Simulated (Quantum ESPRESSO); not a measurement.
A run of Quantum ESPRESSO 7.5:

Contents of pw.in:

```
&CONTROL
  calculation = 'scf'
  prefix = 'pwscf'
  outdir = './tmp'
  pseudo_dir = './pseudo'
  tprnfor = .true.
  tstress = .true.
  disk_io = 'low'
/
&SYSTEM
  ibrav = 0
  celldm(1) = 8
  nat = 2
  ntyp = 2
  ecutwfc = 76
  nbnd = 22
  input_dft = 'XC-000I-000I-109L-134L-000I-000I'
  occupations = 'smearing'
  smearing = 'gaussian'
  degauss = 0.00367493
  nspin = 2
  starting_magnetization(1) = 0.1111
  starting_magnetization(2) = 0
/
&ELECTRONS
  conv_thr = 8d-08
  electron_maxstep = 100
  mixing_beta = 0.7
  mixing_ndim = 20
/
ATOMIC_SPECIES
Pt   195.0840 Pt.upf
S     32.0600 S.upf
CELL_PARAMETERS alat
  0.8335490472980   0.0000000000000   0.0000000000000
 -0.4167745236490   0.7218746520625   0.0000000000000
  0.0000000000000   0.0000000000000   0.8135025727306
ATOMIC_POSITIONS crystal
Pt     0.0000000000    0.0000000000    0.0000000000
S      0.6666666667    0.3333333333    0.5000000000
K_POINTS automatic
6 6 6 0 0 0
HUBBARD {ortho-atomic}
U Pt-5d 6.0
```

pp_density.in

```
&INPUTPP
  prefix = 'pwscf'
  outdir = './tmp'
  filplot = 'density.dat'
  plot_num = 0
/
&PLOT
  nfile = 1
  filepp(1) = 'density.dat'
  iflag = 3
  output_format = 6
  fileout = 'density.cube'
/
```

Contents of pp_potential.in:

```
&INPUTPP
  prefix = 'pwscf'
  outdir = './tmp'
  filplot = 'potential.dat'
  plot_num = 11
/
&PLOT
  nfile = 1
  filepp(1) = 'potential.dat'
  iflag = 3
  output_format = 6
  fileout = 'potential.cube'
/
```

pp_spin.in

```
&INPUTPP
  prefix = 'pwscf'
  outdir = './tmp'
  filplot = 'spin.dat'
  plot_num = 6
/
&PLOT
  nfile = 1
  filepp(1) = 'spin.dat'
  iflag = 3
  output_format = 6
  fileout = 'spin.cube'
/
```

Contents of pp_elf.in:

```
&INPUTPP
  prefix = 'pwscf'
  outdir = './tmp'
  filplot = 'elf.dat'
  plot_num = 8
/
&PLOT
  nfile = 1
  filepp(1) = 'elf.dat'
  iflag = 3
  output_format = 6
  fileout = 'elf.cube'
/
```

Potentials or basis: PseudoDojo 0.4.1 SR LDA standard.

Launch:

```sh
$ OMP_NUM_THREADS=1 mpirun -n 2 pw.x -nk 2 -in pw.in > pw.out
$ OMP_NUM_THREADS=1 mpirun -n 1 pp.x -in pp_density.in > pp_density.out
$ OMP_NUM_THREADS=1 mpirun -n 1 pp.x -in pp_potential.in > pp_potential.out
$ OMP_NUM_THREADS=1 mpirun -n 1 pp.x -in pp_spin.in > pp_spin.out
$ OMP_NUM_THREADS=1 mpirun -n 1 pp.x -in pp_elf.in > pp_elf.out
```

Hardware: 2 MPI ranks on Arm Neoverse V2 (shared host).

**Question.** Estimate the wall time of this run.

**Answer.** Run time: 27 s on 2 MPI ranks on Arm Neoverse V2 (shared host), peak memory 0.24 GiB a rank. Counts: scf iterations 8, k pools 2, bands 22, k points 28, g dense 22435.
